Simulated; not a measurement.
An input:

```yaml
crystal:
  lattice:
    - [0.0, 2.3907108193, 2.3907108193]
    - [2.3907108193, 0.0, 2.3907108193]
    - [2.3907108193, 2.3907108193, 0.0]
  atoms:
    - { symbol: Sn, position: [0.0, 0.0, 0.0] }
hamiltonian:
  xc: r2scan
  pseudopotentials:
    kind: paw
    paw:
      Sn: "pseudopotentials/Sn.paw"
basis:
  ecutwfc: 500
  fft_grid_basis: typed
kpoints:
  mp_grid: { grid: [6, 6, 6], shift: [0, 0, 0] }
magnetization:
  spin_polarized: false
scf:
  occupations: { method: fermi_dirac, width: 0.1 }
```

Output

```
Engine: dft, aarch64-unknown-linux-gnu
Pseudopotentials: kind: paw
Pseudopotential: Sn, paw, valence charge 14, recommended cutoff 500 eV (meta_gga) 
Functional definition: r2SCAN
  parameter k0 = 0.174
  parameter k1 = 0.065
  parameter a1 = 4.9479
  exchange = r2scan_x(k0 = k0, k1 = k1, a1 = a1)
  correlation = r2scan_c
Crystal: 1 atoms, lattice volume = 27.328 Å³
Basis set: ecut = 500 eV, 701 PW (Γ), exchange–correlation on 100×100×100 points (64 copies of the dense FFT grid, shifted against one another)
Bands: 11, of which v1, the nominal top of the filled ones, is band 7 counted from 1 (6 counted from 0)
Symmetry: 48 space group operations
Space group: Fm-3m (ITA 225), of the structure as read, at distance tolerance 3.0e-5 Å
k-points: 16 of 216
Non-local potential: Sn, projectors of the file, l = 0: 2, l = 1: 2, l = 2: 2, l = 3: 2
PAW form: soft (Blöchl's): semilocal exchange-correlation on the pseudo side does not see the compensation charge
PAW frozen core: Sn, regenerated for the run's functional (the file was generated under x = pbe(κ = 0.804, μ = 0.2195149727645171), c = pbe(β = 0.06672455060314922))
PAW one-centre angular grid: Sn, 590 points (default); XC on 249 of its mesh's 2787 points in the sphere
Initial density: superposition of atomic densities (neutral atoms: chi_scale 0, normalization atom), corrected by the library's trained network
Initial wavefunctions: pseudopotential atomic-orbital guess
Functional: x = r2scan, c = r2scan; τ floored in thin density (d = 2e-4 eV/Å³)
SCF iter   1: F=—  HF=-6038.274418 eV  |F-HF|=—  |Δ(HF+E_count)|=         —  Δρ=4.21e-3  dr2=2.99e-3  dr2_τ=2.12e-4  ethr=1.77e-3  ⟨swp⟩=5.0  Hψ=1047  notcnv=0
SCF iter   2: F=—  HF=-6038.281463 eV  |F-HF|=—  |Δ(HF+E_count)|=   7.04e-3  Δρ=2.25e-3  dr2=1.20e-3  dr2_τ=1.63e-5  ethr=2.14e-5  ⟨swp⟩=3.0  Hψ=474  notcnv=0  defer=3
SCF iter   3: F=—  HF=-6038.282444 eV  |F-HF|=—  |Δ(HF+E_count)|=   9.81e-4  Δρ=3.68e-4  dr2=4.84e-5  dr2_τ=9.94e-7  ethr=8.58e-6  ⟨swp⟩=3.0  Hψ=282  notcnv=0  defer=3
SCF iter   4: F=—  HF=-6038.282500 eV  |F-HF|=—  |Δ(HF+E_count)|=   5.64e-5  Δρ=5.74e-5  dr2=9.36e-7  dr2_τ=1.03e-8  ethr=3.46e-7  ⟨swp⟩=2.1  Hψ=213  notcnv=0  defer=3
iter 5 did not close the SCF: its close was put off for the readings that it lacked (scf_convergence_deferred on its scf_iter line)
SCF iter   5: F=-6038.282502 eV  HF=-6038.282502 eV  |F-HF|=5.80e-9  |Δ(HF+E_count)|=   1.59e-6  Δρ=3.57e-6  dr2=1.83e-9  dr2_τ=1.24e-10  ethr=6.69e-9  ⟨swp⟩=2.9  Hψ=276  notcnv=0  defer=3
SCF iter   6: F=-6038.282502 eV  HF=-6038.282502 eV  |F-HF|=8.00e-11  |Δ(HF+E_count)|=   6.36e-9  Δρ=7.85e-7  dr2=1.20e-10  dr2_τ=6.36e-13  ethr=1.31e-11  ⟨swp⟩=1.1  Hψ=544  notcnv=0
SCF 1 converged in 6 iterations: F = -6038.282502 eV  dr2 = 1.20e-10
SCF converged after 6 iterations
Free energy (F): -6038.282502 eV
Harris-Foulkes:  -6038.282502 eV  (|F-HF|=8.00e-11)
Internal energy: -6038.245448 eV  (E = F + TS)
E sigma→0 (E₀):  -6038.263975 eV
Entropy (-TS):   -0.037054 eV (-37.054 meV/atom)
Fermi energy:    10.869118 eV
--- Per-component energies (eV) ---
  E_band       = -90.544746
  E_kinetic    = 185.858074
  E_local      = -827.955211  (includes V_loc(G=0)·N_el)
  E_nonlocal   = -33.229828
  E_hartree    = 521.825442
  E_xc         = -375.191557
  E_vxc        = -105.204789  (∫ρ·V_xc dr)
  E_paw        = -4157.134053  (= ΣΔE_a)
  E_vpaw       = -360.457824  (= ΣTr[D̂ρ^β])
  E_aug_tail   = -0.000000  (compensation charges beyond the density's cutoff)
  E_vtau       = 6.794443  (kinetic-family band-sum trace: ∫τ·v_τ [+ j·A + Jᵃ·Aᵃ] dr)
  E_ewald      = -1353.153634
  E_core_change = 0.735320  (= ΣΔE_core)
  E_smearing   = -0.037054  (= −TS)
  E_closure    = 0.000000  (closes the sum)
  Σ components = -6038.282502   (vs F -6038.282502, Δ=0.00e0)
```

Command:

```sh
dft run input.yaml --threads 4 --pin off --max-ram 8192MiB --backend cpu --events-out ev --progress --plain --runs-dir out
```

On 4 threads of Arm Neoverse V1 (shared host) this took about 0.55 s of wall time and 1.4 s of CPU time, with 0.3 GiB at the peak.
